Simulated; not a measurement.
## How long does this run take?

```yaml
crystal:
  lattice:
    - [4.6690782247, 0.0, 0.0]
    - [0.0, 8.2617022977, 0.0]
    - [0.0, 0.0, 8.6261757974]
  atoms:
    - { symbol: H, position: [0.1876285926, 0.2731905074, 0.2928479443] }
    - { symbol: H, position: [0.6876285926, 0.2268094926, 0.7071520557] }
    - { symbol: H, position: [0.3123714074, 0.7268094926, 0.7928479443] }
    - { symbol: H, position: [0.8123714074, 0.7731905074, 0.2071520557] }
    - { symbol: H, position: [0.7388905009, 0.5410157973, 0.4901724532] }
    - { symbol: H, position: [0.2388905009, 0.9589842027, 0.5098275468] }
    - { symbol: H, position: [0.7611094991, 0.4589842027, -0.0098275468] }
    - { symbol: H, position: [0.2611094991, 0.0410157973, 1.0098275468] }
    - { symbol: Se, position: [0.185716291, 0.5385518431, 0.377036162] }
    - { symbol: Se, position: [0.685716291, 0.9614481569, 0.622963838] }
    - { symbol: Se, position: [0.314283709, 0.4614481569, 0.877036162] }
    - { symbol: Se, position: [0.814283709, 0.0385518431, 0.122963838] }
    - { symbol: O, position: [0.3416131357, 0.355636902, 0.3252239266] }
    - { symbol: O, position: [0.8416131357, 0.144363098, 0.6747760734] }
    - { symbol: O, position: [0.1583868643, 0.644363098, 0.8252239266] }
    - { symbol: O, position: [0.6583868643, 0.855636902, 0.1747760734] }
    - { symbol: O, position: [0.9284858015, 0.4791836476, 0.5119691772] }
    - { symbol: O, position: [0.4284858015, 0.0208163524, 0.4880308228] }
    - { symbol: O, position: [0.5715141985, 0.5208163524, 0.0119691772] }
    - { symbol: O, position: [0.0715141985, 0.9791836476, 0.9880308228] }
    - { symbol: O, position: [0.4508767449, 0.6372520407, 0.4606715854] }
    - { symbol: O, position: [0.9508767449, 0.8627479593, 0.5393284146] }
    - { symbol: O, position: [0.0491232551, 0.3627479593, 0.9606715854] }
    - { symbol: O, position: [0.5491232551, 0.1372520407, 0.0393284146] }
    - { symbol: O, position: [0.034936797, 0.6268459047, 0.2267682831] }
    - { symbol: O, position: [0.534936797, 0.8731540953, 0.7732317169] }
    - { symbol: O, position: [0.465063203, 0.3731540953, 0.7267682831] }
    - { symbol: O, position: [0.965063203, 0.1268459047, 0.2732317169] }
kpoints:
  mp_grid: { grid: [5, 3, 3] }
scf:
  occupations: { method: fermi_dirac, width: 0.02 }
hamiltonian:
  xc: pbe
  pseudopotentials: { kind: paw }
output:
  forces: true
  stress: true
  populations: true
  efg:
    quadrupole_moments_barn: { H: 0.00285783, O: -0.02558 }
    contact_densities: true
relax:
  f_tol: 0.02
  max_steps: 60
```

```sh
dft run input.yaml --threads 4 --pin off --max-ram 8192MiB --backend cpu --events-out ev --progress --plain --runs-dir out
```

It runs on 4 threads of Arm Neoverse V2 (aarch64; 8 cores open to the job, memory cap 8.0 GiB, no GPU), a shared host with a load of 0.6 a core.

Task: How much time and memory should be set aside?

Result: About 50 s of wall time (3.2 min of CPU time) and 1.3 GiB. The run holds 168 valence electrons in 112 bands, about 6493 plane waves a k-point and 12 irreducible k-points, and took 34 SCF iterations, over 5 ionic steps. Times on a shared host vary by tens of per cent.
